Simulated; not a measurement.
This input for LaAs (WC-type structure) was spoiled on purpose:

```yaml
crystal:
  lattice:
    - [4.230453014192, 0.0, 0.0]
    - [-2.115226507096, 3.663679779807, 0.0]
    - [0.0, 0.0, 3.8766142848]
  atoms:
    - { symbol: La, position: [-3.700743415525e-17, 0.0, 0.0] }
    - { symbol: As, position: [0.6666666666667, 0.3333333333333, 0.5] }
basis:
  ecutwfc: "50 eV"
  ecutrho_ratio: 4
kpoints:
  mp_grid: { grid: [10, 10, 10] }
hamiltonian:
  xc: r2scan
scf:
  occupations: { method: gaussian, width: 0.05 }
  max_iter: 100
output:
  forces: true
  stress: true
```

Launched as:
```sh
dft run input.yaml --threads 2 --pin off --max-ram 2662MiB --backend cpu --events-out ev --progress --plain --runs-dir out
```

**Question.** What is wrong with it?

**Answer.** A cutoff far too low. Against the sound input: basis.ecutwfc: 500 → "50 eV" (the cap on iterations is only a precaution).

What the program printed:

```
Warning: basis.ecutwfc = 50 eV is below the records' recommended 500 eV, and the density's cutoff is lower with it unless basis.ecutrho_ratio is high enough to keep the records' density cutoff: compare with a run at a higher cutoff
Warning: basis.ecutrho_ratio = 4 (ecutrho = 200 eV) is below the records' recommended 2000 eV
```

```
SCF iter   1: F=—  HF=-10701.338439 eV  |F-HF|=—  |Δ(HF+E_count)|=         —  Δρ=1.24e0  dr2=7.43e2  dr2_τ=1.04e0
SCF iter   2: F=—  HF=-10048.963875 eV  |F-HF|=—  |Δ(HF+E_count)|=    6.52e2  Δρ=1.07e-1  dr2=6.75e0  dr2_τ=1.37e0
SCF iter   3: F=—  HF=-10050.437094 eV  |F-HF|=—  |Δ(HF+E_count)|=    1.47e0  Δρ=3.44e-2  dr2=7.82e-1  dr2_τ=2.44e-2
SCF iter   4: F=—  HF=-10051.010065 eV  |F-HF|=—  |Δ(HF+E_count)|=   5.73e-1  Δρ=1.96e-3  dr2=3.49e-3  dr2_τ=5.26e-5
SCF iter   5: F=—  HF=-10051.008563 eV  |F-HF|=—  |Δ(HF+E_count)|=   1.50e-3  Δρ=3.37e-4  dr2=1.42e-4  dr2_τ=1.80e-6
SCF iter   6: F=—  HF=-10051.008472 eV  |F-HF|=—  |Δ(HF+E_count)|=   9.10e-5  Δρ=4.20e-5  dr2=2.12e-6  dr2_τ=3.22e-8
SCF iter   7: F=—  HF=-10051.008471 eV  |F-HF|=—  |Δ(HF+E_count)|=   1.33e-6  Δρ=5.29e-6  dr2=3.39e-8  dr2_τ=3.93e-10
SCF iter   8: F=-10051.008471 eV  HF=-10051.008471 eV  |F-HF|=1.64e-11  |Δ(HF+E_count)|=   2.58e-8  Δρ=2.34e-7  dr2=4.44e-11  dr2_τ=8.40e-13
```

```
SCF 1 converged in 8 iterations: F = -10051.008471 eV  dr2 = 4.44e-11
SCF converged after 8 iterations
Free energy (F): -10051.008471 eV
E sigma→0 (E₀):  -10051.008471 eV
Fermi energy:    8.934249 eV
--- Forces (eV/Å), atoms counted from 1 ---
  atom   1  La     0.00000000     0.00000000     0.00000000
  atom   2  As     0.00000000     0.00000000     0.00000000
--- Stress (GPa, compression-positive) ---
     -145.187287       0.000000       0.000000
        0.000000    -145.187287       0.000000
        0.000000       0.000000    -172.974247
  P = ⅓ Tr σ = -154.4496 GPa (-1544.496 kbar)
```

The run converged all the same; its pressure of -154 GPa shows the fault against the sound run's. Its energy lies 540679 meV/atom from the sound one. Cost: 0.97 s on 2 threads of Arm Neoverse V2, with other jobs on the host, peak memory 0.27 GiB. The run before the change (r²SCAN, 500 eV, 10×10×10 mesh) gave:

```tsv
run	P (GPa)	gap on the mesh (eV)	cell moment (μB)	largest force component (eV/Å)
sound	0.1	0.07	–	0.000
spoiled	-154.4	5.92	–	0.000
```

This is a trial structure; measured cells of the compound in the Crystallography Open Database are in space group Fm-3m (rock salt).
